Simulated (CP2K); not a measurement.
# ZnSiP2 at PBE/SZV: moving one setting at a time

Aim: start from a run with usual settings and see what each changed setting does to the results.

Program: CP2K 2026.2. Level of theory: PBE/SZV, atoms fixed, no spin polarisation. These are calculated values, not measurements.

### Step 1. Starting point

Symmetry: R3m, No. 160, trigonal system. Conventional cell: a = 3.785 Å, b = 3.785 Å, c = 18.494 Å, α = 90.00°, β = 90.00°, γ = 120.00°. Around Zn (site symmetry 3m) lie 4 P at 2.28 to 2.43 Å. Si (site symmetry 3m) is surrounded by 4 P at 2.17 to 2.37 Å. P (site symmetry 3m) has 1 Si at 2.17 Å and 3 Zn at 2.28 Å in its first shell of neighbours. Around P (site symmetry 3m) lie 3 Si at 2.37 Å and 1 Zn at 2.43 Å.

As a file:

```cif
data_structure
_symmetry_space_group_name_H-M 'R3m:H'
_symmetry_Int_Tables_number 160
_cell_length_a 3.7850
_cell_length_b 3.7850
_cell_length_c 18.4942
_cell_angle_alpha 90.000
_cell_angle_beta 90.000
_cell_angle_gamma 120.000
_cell_volume 229.45
loop_
_atom_site_label
_atom_site_type_symbol
_atom_site_symmetry_multiplicity
_atom_site_Wyckoff_symbol
_atom_site_fract_x
_atom_site_fract_y
_atom_site_fract_z
_atom_site_occupancy
Zn1 Zn 3 a 0.66667 0.33333 0.32660 1
Si1 Si 3 a 0.33333 0.66667 0.17427 1
P1 P 3 a 0.33333 0.66667 0.29135 1
P2 P 3 a 0.00000 0.00000 0.12444 1
```

The structure type (II-IV-V2 ordering on zincblende lattice) is imposed and need not be the compound's stable one.

### Step 2. The reference run

A small atomic basis brings errors of its own in gap and pressure, and the grid adds noise to the pressure.

Contents of run.inp:

```
&GLOBAL
 PROJECT run
 RUN_TYPE ENERGY_FORCE
 PRINT_LEVEL LOW
&END GLOBAL
&FORCE_EVAL
 METHOD QS
 STRESS_TENSOR ANALYTICAL
 &DFT
  BASIS_SET_FILE_NAME BASIS_MOLOPT
  POTENTIAL_FILE_NAME GTH_POTENTIALS
  &QS
   EXTRAPOLATION USE_GUESS
  &END QS
  &MGRID
   CUTOFF 500
   REL_CUTOFF 50
  &END MGRID
  &XC
   &XC_FUNCTIONAL PBE
   &END XC_FUNCTIONAL
  &END XC
  &KPOINTS
   SCHEME MONKHORST-PACK 5 5 5
   SYMMETRY F
   FULL_GRID F
  &END KPOINTS
  &SCF
   ADDED_MOS 10
   EPS_SCF 1e-6
   MAX_SCF 80
   &DIAGONALIZATION
   &END DIAGONALIZATION
   &MIXING
    METHOD BROYDEN_MIXING
    ALPHA 0.3
   &END MIXING
   &SMEAR
    METHOD FERMI_DIRAC
    ELECTRONIC_TEMPERATURE [K] 232
   &END SMEAR
   &PRINT
    &ITERATION_INFO
    &END ITERATION_INFO
   &END PRINT
  &END SCF
  &PRINT
   &BAND_STRUCTURE
    FILE_NAME bands.bs
    ADDED_MOS 6
    &KPOINT_SET
     UNITS B_VECTOR
     SPECIAL_POINT 0.00000000 0.00000000 0.00000000
     NPOINTS 0
    &END KPOINT_SET
    &KPOINT_SET
     UNITS B_VECTOR
     SPECIAL_POINT -0.50000000 -0.50000000 -0.50000000
     NPOINTS 0
    &END KPOINT_SET
    &KPOINT_SET
     UNITS B_VECTOR
     SPECIAL_POINT -0.50000000 -0.18760913 -0.81239087
     NPOINTS 0
    &END KPOINT_SET
    &KPOINT_SET
     UNITS B_VECTOR
     SPECIAL_POINT -0.18760913 0.18760913 -0.50000000
     NPOINTS 0
    &END KPOINT_SET
    &KPOINT_SET
     UNITS B_VECTOR
     SPECIAL_POINT 0.00000000 0.00000000 -0.50000000
     NPOINTS 0
    &END KPOINT_SET
    &KPOINT_SET
     UNITS B_VECTOR
     SPECIAL_POINT 0.00000000 0.34380456 -0.34380456
     NPOINTS 0
    &END KPOINT_SET
    &KPOINT_SET
     UNITS B_VECTOR
     SPECIAL_POINT -0.34380456 0.00000000 -0.65619544
     NPOINTS 0
    &END KPOINT_SET
    &KPOINT_SET
     UNITS B_VECTOR
     SPECIAL_POINT -0.50000000 0.00000000 -0.50000000
     NPOINTS 0
    &END KPOINT_SET
   &END BAND_STRUCTURE
  &END PRINT
 &END DFT
 &SUBSYS
  &CELL
   A 6.54059411 0.00000000 0.00000000
   B 5.44542241 3.62308516 0.00000000
   C 5.44542241 1.64602052 3.22759392
  &END CELL
  &COORD
   SCALED
   Zn 1.00672852 0.00672852 0.00672852
   Si 0.49239514 0.49239514 0.49239514
   P 0.37531998 0.37531998 0.37531998
   P 0.87555635 0.87555635 0.87555635
  &END COORD
  &KIND Zn
   BASIS_SET SZV-MOLOPT-SR-GTH
   POTENTIAL GTH-PBE
  &END KIND
  &KIND Si
   BASIS_SET SZV-MOLOPT-SR-GTH
   POTENTIAL GTH-PBE
  &END KIND
  &KIND P
   BASIS_SET SZV-MOLOPT-SR-GTH
   POTENTIAL GTH-PBE
  &END KIND
 &END SUBSYS
 &PRINT
  &STRESS_TENSOR
  &END STRESS_TENSOR
  &FORCES
  &END FORCES
 &END PRINT
&END FORCE_EVAL
```

Run with:

```bash
$ cp2k.psmp -i run.inp
```

Log, shortened:

```text
[...]
 CP2K| version string:                                       CP2K version 2026.2
[...]
                             - Atoms:                                          4
[...]
                             - Spherical basis functions:                     21
[...]
 Number of electrons:                                                         26
[...]
     1 NoMix/Diag. 0.30E+00    0.6     1.50378236       -77.6461621685 -7.76E+01
[...]
    15 Broy./Diag. 0.30E+00    0.9     0.00000065       -77.5630176271  8.56E-07
  *** SCF run converged in    15 steps ***
[...]
  Overlap energy of the core charge distribution:               0.00000000459768
  Self energy of the core charge distribution:               -122.71000654976633
  Core Hamiltonian energy:                                     35.16353552305986
  Hartree energy:                                              23.65728483314033
  Exchange-correlation energy:                                -13.67380462507114
  Electronic entropic energy:                                  -0.00002681297969
  Fermi energy:                                                 0.23791374229939
  Total energy:                                               -77.56301762712438
  Total energy (extrapolated to T->0):                        -77.56300422063454
[...]
 ENERGY| Total FORCE_EVAL ( QS ) energy [hartree]            -77.563017763550832
 FORCES| Atomic forces [hartree/bohr]
 FORCES|   Atom     x               y               z               |f|
 FORCES|      1 -8.69021339E-03 -2.62726130E-03 -1.60928439E-03   9.22020102E-03
 FORCES|      2  1.49138396E-02  4.50858940E-03  2.76158602E-03   1.58232850E-02
 FORCES|      3 -2.09465086E-02 -6.33166823E-03 -3.87846097E-03   2.22236070E-02
 FORCES|      4  1.33892625E-02  4.04721882E-03  2.47922713E-03   1.42055939E-02
 FORCES| Sum    -1.33361996E-03 -4.03121309E-04 -2.46932206E-04
 FORCES| Total atomic force                                       1.41492915E-03
 STRESS| Analytical stress tensor [bar]
 STRESS|                        x                   y                   z
 STRESS|      x        1.24400673691E+05   4.52380213393E+03   2.77098132482E+03
 STRESS|      y        4.52380213393E+03   1.10810221521E+05   8.36485202820E+02
 STRESS|      z        2.77098132482E+03   8.36485202820E+02   1.09956930556E+05
 STRESS| 1/3 Trace                                             1.15055941922E+05
 STRESS| Determinant                                           1.51257442038E+15
[...]
```

Wall time 15 s (2 threads of Arm Neoverse V2, shared host); peak memory 0.53 GiB.

No gap; pressure 11.5 GPa.

### Step 3. Change: ELECTRONIC_TEMPERATURE = 50

Changes to run.inp since step 2:

```diff
@@ -39,3 +39,3 @@
     METHOD FERMI_DIRAC
-    ELECTRONIC_TEMPERATURE [K] 232
+    ELECTRONIC_TEMPERATURE [K] 50
    &END SMEAR
```

Run with:

```bash
$ cp2k.psmp -i run.inp
```

Log, shortened:

```text
[...]
 CP2K| version string:                                       CP2K version 2026.2
[...]
                             - Atoms:                                          4
[...]
                             - Spherical basis functions:                     21
[...]
 Number of electrons:                                                         26
[...]
     1 NoMix/Diag. 0.30E+00    0.6     1.50378236       -77.6461621685 -7.76E+01
[...]
    17 Broy./Diag. 0.30E+00    0.9     0.00000010       -77.5629963457 -1.03E-06
  *** SCF run converged in    17 steps ***
[...]
  Overlap energy of the core charge distribution:               0.00000000459768
  Self energy of the core charge distribution:               -122.71000654976633
  Core Hamiltonian energy:                                     35.16351024813687
  Hartree energy:                                              23.65721854909956
  Exchange-correlation energy:                                -13.67371335414459
  Electronic entropic energy:                                  -0.00000524360349
  Fermi energy:                                                 0.23859416580626
  Total energy:                                               -77.56299634569991
  Total energy (extrapolated to T->0):                        -77.56299372389817
[...]
 ENERGY| Total FORCE_EVAL ( QS ) energy [hartree]            -77.562997674793564
 FORCES| Atomic forces [hartree/bohr]
 FORCES|   Atom     x               y               z               |f|
 FORCES|      1 -8.74893640E-03 -2.64495940E-03 -1.62013956E-03   9.28248622E-03
 FORCES|      2  1.51567548E-02  4.58199098E-03  2.80655638E-03   1.60810017E-02
 FORCES|      3 -2.10077059E-02 -6.35022391E-03 -3.88981212E-03   2.22885551E-02
 FORCES|      4  1.32661691E-02  4.01004127E-03  2.45644486E-03   1.40750061E-02
 FORCES| Sum    -1.33371840E-03 -4.03151065E-04 -2.46950433E-04
 FORCES| Total atomic force                                       1.41503359E-03
[...]
```

Wall time 17 s (2 threads of Arm Neoverse V2, shared host); peak memory 0.54 GiB.

Neither run has a gap; the energy moves by +0.1 meV/atom.

### Step 4. Change: CUTOFF = 120

Changes to run.inp since step 3:

```diff
@@ -15,3 +15,3 @@
   &MGRID
-   CUTOFF 500
+   CUTOFF 120
    REL_CUTOFF 50
@@ -39,3 +39,3 @@
     METHOD FERMI_DIRAC
-    ELECTRONIC_TEMPERATURE [K] 50
+    ELECTRONIC_TEMPERATURE [K] 232
    &END SMEAR
```

Run with:

```bash
$ cp2k.psmp -i run.inp
```

Log, shortened:

```text
[...]
 CP2K| version string:                                       CP2K version 2026.2
[...]
                             - Atoms:                                          4
[...]
                             - Spherical basis functions:                     21
[...]
 Number of electrons:                                                         26
[...]
     1 NoMix/Diag. 0.30E+00    0.4     1.49302326       -77.7160453028 -7.77E+01
[...]
    15 Broy./Diag. 0.30E+00    0.6     0.00000019       -77.6336994659 -7.95E-07
  *** SCF run converged in    15 steps ***
[...]
  Overlap energy of the core charge distribution:               0.00000000459768
  Self energy of the core charge distribution:               -122.71000654976633
  Core Hamiltonian energy:                                     35.13851384550613
  Hartree energy:                                              23.67244653758095
  Exchange-correlation energy:                                -13.73462581761630
  Electronic entropic energy:                                  -0.00002748623658
  Fermi energy:                                                 0.23767429085424
  Total energy:                                               -77.63369946594518
  Total energy (extrapolated to T->0):                        -77.63368572282690
[...]
 ENERGY| Total FORCE_EVAL ( QS ) energy [hartree]            -77.633700918515643
 FORCES| Atomic forces [hartree/bohr]
 FORCES|   Atom     x               y               z               |f|
 FORCES|      1 -3.06339935E-02 -9.26033574E-03 -5.67237182E-03   3.25018642E-02
 FORCES|      2  1.32541435E-02  4.00689836E-03  2.45427483E-03   1.40623973E-02
 FORCES|      3 -2.00928902E-02 -6.07364449E-03 -3.72040990E-03   2.13179465E-02
 FORCES|      4  1.33613310E-02  4.03877956E-03  2.47405492E-03   1.41759604E-02
 FORCES| Sum    -2.41114092E-02 -7.28830231E-03 -4.46445197E-03
 FORCES| Total atomic force                                       2.55814529E-02
[...]
```

It took 10 s on 2 threads of Arm Neoverse V2, shared host; peak memory 0.19 GiB.

Neither run has a gap; the energy moves by -480.8 meV/atom.

### Step 5. Change: KPOINTS = 4x4x4

Changes to run.inp since step 4:

```diff
@@ -15,3 +15,3 @@
   &MGRID
-   CUTOFF 120
+   CUTOFF 500
    REL_CUTOFF 50
@@ -23,3 +23,3 @@
   &KPOINTS
-   SCHEME MONKHORST-PACK 5 5 5
+   SCHEME MONKHORST-PACK 4 4 4
    SYMMETRY F
```

Run with:

```bash
$ cp2k.psmp -i run.inp
```

Log, shortened:

```text
[...]
 CP2K| version string:                                       CP2K version 2026.2
[...]
                             - Atoms:                                          4
[...]
                             - Spherical basis functions:                     21
[...]
 Number of electrons:                                                         26
[...]
     1 NoMix/Diag. 0.30E+00    0.5     1.50881752       -77.6461621685 -7.76E+01
[...]
    16 Broy./Diag. 0.30E+00    0.9     0.00000050       -77.5607064349 -1.51E-06
  *** SCF run converged in    16 steps ***
[...]
  Overlap energy of the core charge distribution:               0.00000000459768
  Self energy of the core charge distribution:               -122.71000654976633
  Core Hamiltonian energy:                                     35.16918192540253
  Hartree energy:                                              23.65448178258640
  Exchange-correlation energy:                                -13.67427838556704
  Electronic entropic energy:                                  -0.00008521244719
  Fermi energy:                                                 0.23624844030538
  Total energy:                                               -77.56070643494243
  Total energy (extrapolated to T->0):                        -77.56066382871883
[...]
 ENERGY| Total FORCE_EVAL ( QS ) energy [hartree]            -77.560706808265579
 FORCES| Atomic forces [hartree/bohr]
 FORCES|   Atom     x               y               z               |f|
 FORCES|      1 -9.08204925E-03 -2.74562442E-03 -1.68178684E-03   9.63589534E-03
 FORCES|      2  1.59736055E-02  4.82894901E-03  2.95787302E-03   1.69476793E-02
 FORCES|      3 -2.08604519E-02 -6.30571948E-03 -3.86250550E-03   2.21323180E-02
 FORCES|      4  1.26367551E-02  3.81972078E-03  2.33976104E-03   1.34071745E-02
 FORCES| Sum    -1.33214052E-03 -4.02674108E-04 -2.46658266E-04
 FORCES| Total atomic force                                       1.41335951E-03
[...]
```

Wall time 16 s (2 threads of Arm Neoverse V2, shared host); peak memory 0.54 GiB.

Neither run has a gap; the energy moves by +15.7 meV/atom.

### Step 6. Change: ALPHA = 0.05

Changes to run.inp since step 5:

```diff
@@ -23,3 +23,3 @@
   &KPOINTS
-   SCHEME MONKHORST-PACK 4 4 4
+   SCHEME MONKHORST-PACK 5 5 5
    SYMMETRY F
@@ -35,3 +35,3 @@
     METHOD BROYDEN_MIXING
-    ALPHA 0.3
+    ALPHA 0.05
    &END MIXING
```

Run with:

```bash
$ cp2k.psmp -i run.inp
```

Log, shortened:

```text
[...]
 CP2K| version string:                                       CP2K version 2026.2
[...]
                             - Atoms:                                          4
[...]
                             - Spherical basis functions:                     21
[...]
 Number of electrons:                                                         26
[...]
     1 NoMix/Diag. 0.50E-01    0.6     1.50378236       -77.6461621685 -7.76E+01
[...]
    35 Broy./Diag. 0.50E-01    0.9     0.00000060       -77.5630173693  2.96E-06
  *** SCF run converged in    35 steps ***
[...]
  Overlap energy of the core charge distribution:               0.00000000459768
  Self energy of the core charge distribution:               -122.71000654976633
  Core Hamiltonian energy:                                     35.16353269431457
  Hartree energy:                                              23.65728963524260
  Exchange-correlation energy:                                -13.67380634063581
  Electronic entropic energy:                                  -0.00002681303716
  Fermi energy:                                                 0.23791377530698
  Total energy:                                               -77.56301736926540
  Total energy (extrapolated to T->0):                        -77.56300396274682
[...]
 ENERGY| Total FORCE_EVAL ( QS ) energy [hartree]            -77.563017763535413
 FORCES| Atomic forces [hartree/bohr]
 FORCES|   Atom     x               y               z               |f|
 FORCES|      1 -8.69038364E-03 -2.62731276E-03 -1.60931591E-03   9.22038166E-03
 FORCES|      2  1.49141851E-02  4.50869383E-03  2.76164999E-03   1.58236515E-02
 FORCES|      3 -2.09468880E-02 -6.33178290E-03 -3.87853121E-03   2.22240094E-02
 FORCES|      4  1.33894669E-02  4.04728061E-03  2.47926498E-03   1.42058107E-02
 FORCES| Sum    -1.33361965E-03 -4.03121215E-04 -2.46932149E-04
 FORCES| Total atomic force                                       1.41492882E-03
[...]
```

Wall time 34 s (2 threads of Arm Neoverse V2, shared host); peak memory 0.54 GiB.

Neither run has a gap; the energy moves by 0.0 meV/atom.

### Step 7. Change: REL_CUTOFF = 30

Changes to run.inp since step 6:

```diff
@@ -16,3 +16,3 @@
    CUTOFF 500
-   REL_CUTOFF 50
+   REL_CUTOFF 30
   &END MGRID
@@ -35,3 +35,3 @@
     METHOD BROYDEN_MIXING
-    ALPHA 0.05
+    ALPHA 0.3
    &END MIXING
```

Run with:

```bash
$ cp2k.psmp -i run.inp
```

Log, shortened:

```text
[...]
 CP2K| version string:                                       CP2K version 2026.2
[...]
                             - Atoms:                                          4
[...]
                             - Spherical basis functions:                     21
[...]
 Number of electrons:                                                         26
[...]
     1 NoMix/Diag. 0.30E+00    0.5     1.50380660       -77.6462081014 -7.76E+01
[...]
    15 Broy./Diag. 0.30E+00    0.8     0.00000066       -77.5630640201  8.63E-07
  *** SCF run converged in    15 steps ***
[...]
  Overlap energy of the core charge distribution:               0.00000000459768
  Self energy of the core charge distribution:               -122.71000654976633
  Core Hamiltonian energy:                                     35.16358315960586
  Hartree energy:                                              23.65723698692248
  Exchange-correlation energy:                                -13.67385081097011
  Electronic entropic energy:                                  -0.00002681033826
  Fermi energy:                                                 0.23791405544402
  Total energy:                                               -77.56306402005453
  Total energy (extrapolated to T->0):                        -77.56305061488540
[...]
 ENERGY| Total FORCE_EVAL ( QS ) energy [hartree]            -77.563064148912844
 FORCES| Atomic forces [hartree/bohr]
 FORCES|   Atom     x               y               z               |f|
 FORCES|      1 -8.81280464E-03 -2.66431771E-03 -1.63198331E-03   9.35026653E-03
 FORCES|      2  1.49277289E-02  4.51278782E-03  2.76415776E-03   1.58380211E-02
 FORCES|      3 -2.09565399E-02 -6.33470040E-03 -3.88031833E-03   2.22342498E-02
 FORCES|      4  1.33859140E-02  4.04620663E-03  2.47860712E-03   1.42020412E-02
 FORCES| Sum    -1.45570162E-03 -4.40023664E-04 -2.69536766E-04
 FORCES| Total atomic force                                       1.54445398E-03
[...]
```

Wall time 13 s (2 threads of Arm Neoverse V2, shared host); peak memory 0.54 GiB.

Neither run has a gap; the energy moves by -0.3 meV/atom.

### Step 8. Change: MAX_SCF = 2

Changes to run.inp since step 7:

```diff
@@ -16,3 +16,3 @@
    CUTOFF 500
-   REL_CUTOFF 30
+   REL_CUTOFF 50
   &END MGRID
@@ -30,3 +30,3 @@
    EPS_SCF 1e-6
-   MAX_SCF 80
+   MAX_SCF 2
    &DIAGONALIZATION
```

Run with:

```bash
$ cp2k.psmp -i run.inp
```

Log:

```text
[... start of the log left out ...]
 * /| |                                                                        *
 *******************************************************************************

 ===== Routine Calling Stack =====

            4 scf_env_do_scf
            3 qs_energies
            2 qs_forces
            1 CP2K

Program received signal SIGABRT: Process abort signal.

Backtrace for this error:
#0  0x5babbe96f957 in ???
#1  0x5babdf224cac in __pthread_kill_implementation
#2  0x5babdf1cbfb7 in raise
#3  0x5babdf1b5d37 in abort
#4  0x5babbf042d83 in ???
#5  0x5babbf044297 in ???
#6  0x5babbff199ab in ???
#7  0x5babbff23c7b in ???
#8  0x5babbfd9555b in ???
#9  0x5babbec24d13 in ???
#10  0x5babbea1a0cf in ???
#11  0x5babbf2f745f in ???
#12  0x5babbf2f9d0b in ???
#13  0x5babbea10db3 in ???
#14  0x5babbea0ef13 in ???
#15  0x5babdf1b6573 in __libc_start_call_main
#16  0x5babdf1b6657 in __libc_start_main_impl
#17  0x5babbea0f06f in ???
#18  0xffffffffffffffff in ???
```

Wall time 2.8 s (2 threads of Arm Neoverse V2, shared host); peak memory 0.49 GiB.

The run did not converge: «SCF run NOT converged».

### Step 9. Results

| change | ends | gap (eV) | energy (meV/atom) | pressure (GPa) | time |
| --- | --- | --- | --- | --- | --- |
| none | converged | 0.00 | 0 | 11.5 | 15 s |
| ELECTRONIC_TEMPERATURE = 50 | converged | 0.00 | +0.1 | 0.0 | 17 s |
| CUTOFF = 120 | converged | 0.00 | -480.8 | +6.7 | 10 s |
| KPOINTS = 4x4x4 | converged | 0.00 | +15.7 | +0.2 | 16 s |
| ALPHA = 0.05 | converged | 0.00 | 0.0 | 0.0 | 34 s |
| REL_CUTOFF = 30 | converged | 0.00 | -0.3 | 0.0 | 13 s |
| MAX_SCF = 2 | not converged | – | – | – | 2.8 s |

The first row holds values, the others changes from it. Keys are the program's: temperature in eV (tblite) or K (CP2K), cutoffs in Ry, CUTOFP in Å. Among the numerical settings, CUTOFF = 120 moves the energy most (-480.8 meV/atom). 1 of the 6 changes gave no result. The runs test settings. The reference's gap and pressure are those of this cheap level and cell, not checked here against a higher level, and such methods can miss a gap or a metal outright.
